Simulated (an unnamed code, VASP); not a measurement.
W3C4: VASP beside the unnamed code

INCAR

```
PREC = Accurate
ENCUT = 520
EDIFF = 1E-6
ISMEAR = 1
SIGMA = 0.1
LREAL = F
LASPH = T
NELM = 100
ALGO = Fast
ISIF = 2
LWAVE = F
LCHARG = F
LDIPOL = T
IDIPOL = 3
DIPOL = 0.5 0.5 0.351
GGA = PE
NBANDS = 38
```

Contents of KPOINTS:

```
Automatic mesh
0
Gamma
  21 21 1
```

The input POSCAR:

```
W3C4
1.0
    1.4602435473      2.5292160153      0.0000000000
   -2.9204870946      0.0000000000      0.0000000000
    0.0000000000      0.0000000000     28.5828597884
C W
4 3
Direct
    0.6666666667      0.3333333333      0.2099160142
    0.6666666667      0.3333333333      0.3013825742
    0.6666666667      0.3333333333      0.3996603842
    0.6666666667      0.3333333333      0.4972140473
    0.0000000000      0.0000000000      0.2482017344
    0.0000000000      0.0000000000      0.3498770085
    0.0000000000      0.0000000000      0.4492800595
```

Input for the unnamed code:

```yaml
crystal:
  lattice:
    - [1.4602435473, 2.5292160153, 0.0]
    - [-2.9204870946, 0.0, 0.0]
    - [0.0, 0.0, 28.5828597884]
  atoms:
    - { symbol: C, position: [0.6666666667, 0.3333333333, 0.2099160142] }
    - { symbol: W, position: [0.0, 0.0, 0.2482017344] }
    - { symbol: C, position: [0.6666666667, 0.3333333333, 0.3013825742] }
    - { symbol: W, position: [0.0, 0.0, 0.3498770085] }
    - { symbol: C, position: [0.6666666667, 0.3333333333, 0.3996603842] }
    - { symbol: W, position: [0.0, 0.0, 0.4492800595] }
    - { symbol: C, position: [0.6666666667, 0.3333333333, 0.4972140473] }
basis:
  ecutwfc: 420
kpoints:
  mp_grid: { grid: [21, 21, 1] }
hamiltonian:
  xc: pbe
  pseudopotentials: { kind: paw, paw: { folder: soft_1 } }
scf:
  occupations: { method: methfessel_paxton, width: 0.1 }
  n_extra_bands: 10
  max_iter: 160
output:
  forces: true
  eigenvalues: true
efield:
  axis: 3
  dipole_correction: true
```

Alike in both runs: task single point; functional PBE; k mesh 21 × 21 × 1; occupations methfessel-paxton of order 1, width 0.1 eV; no spin polarisation.

|  | VASP | unnamed code |
| --- | --- | --- |
| version | VASP 6.6.1 | unnamed code |
| potentials or method | VASP PAW PBE potentials, release 64 (C, W_sv) | scalar-relativistic, plane waves, PAW |
| plane-wave cutoff (eV) | 520 | 420 |
| valence electrons in the cell | 58 | 58 |

The unnamed code gave:

```
gap on the k mesh at the Fermi level (eV) : none
rms of the force components (eV/Å)        : 1.466
```

Question: Estimate VASP's values.

Answer: gap on the k mesh at the Fermi level (eV): none; rms of the force components (eV/Å): 1.460.

A gap of «none» marks a metal or a gap that the smearing closes. The functional is the same, so the differences come from potentials, cutoffs and numerics.

The runs have no spin-orbit coupling, so splittings on W are missing.

Time and hardware:

|  | VASP | unnamed code |
| --- | --- | --- |
| wall time | not given | 6.3 s |
| run on | 1 core | 4 threads |
| processor | Intel Xeon Platinum 8259CL (Skylake/Cascade Lake) | Intel Xeon 6975P-C (Granite Rapids) |
| launch command | `mpirun -np 1 vasp_std > vasp.out` | `dft run input.yaml --threads 4 --pin off --max-ram 10240MiB --backend cpu --events-out ev --progress --plain --runs-dir out` |

Each time is that of a single run on a shared host, so it is rough. A run may also have computed things that aren't shown. The unnamed code was a development build. These times show the scale of the cost.
